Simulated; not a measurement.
The elements of this relaxed trial crystal are hidden behind letters.

```
lattice vectors (Å)
   4.9937    0.0000    0.0000
  -2.4968    4.3247    0.0000
   0.0000    0.0000    4.4821
fractional positions
X 0.5000 0.0000 0.5000
X 0.0000 0.5000 0.5000
X 0.5000 0.5000 0.5000
Z 0.0000 0.0000 0.0000
Q 0.0000 0.0000 0.5000
```

These are results of an electronic-structure code, DFT PBE, scalar-relativistic, plane waves, PAW, not measurements. Plane waves to 420 eV, a 12×12×8 mesh through Γ for the 5-atom cell and 0.10 eV Gaussian smearing; no spin polarisation.

- Space group: P6/mmm (No. 191)
- Conventional cell: a = 4.994 Å, c = 4.482 Å
- Volume per atom: 19.36 Å³
- Density: 5.57 g/cm³
- Formation energy: +0.03 eV/atom
- Gap on the 12×12×8 mesh of the 5-atom cell: 0 eV (a metal)

Energies are uncorrected and count from the elements' standard states at the same level.

**Question.** X is a d-block element of period 4, Z is a d-block element of period 5 and Q is a p-block element of period 2. Which elements are they?

**Answer.** X = Zn, Z = Cd, Q = O, so the formula is Zn3CdO. Density times volume gives a mean mass of 5.57 × 19.36/1.6605 = 64.9 u per atom, and this set has 64.9 u. Among the elements that the hints allow, noble gases aside, only these give it. Zn has 2 O at 2.50 Å and 4 Zn at 2.50 Å; Cd is surrounded by 2 O at 2.24 Å; O is surrounded by 2 Cd at 2.24 Å and 6 Zn at 2.50 Å.

A structure relaxed within its symmetry needn't be a true minimum. Another cell of Zn3CdO relaxed alike, in R3m, lies 0.36 eV/atom lower, so this cell isn't the stable form at this level.

Wall-clock times with 5 atoms in the input, where recorded: PBE single point (3 runs), 3.7 to 15 s each; PBE cell relaxation (3 runs), 33 s to 5.5 min each. They ran on one thread of Intel Xeon at 2.7 GHz. Launch command: `dft run input.yaml --threads 1 --pin off --max-ram 2560MiB --backend cpu --events-out ev --progress --plain --runs-dir out`. The times give a sense of scale, and aren't a controlled comparison. The hosts were shared with other jobs. The program was a development build.
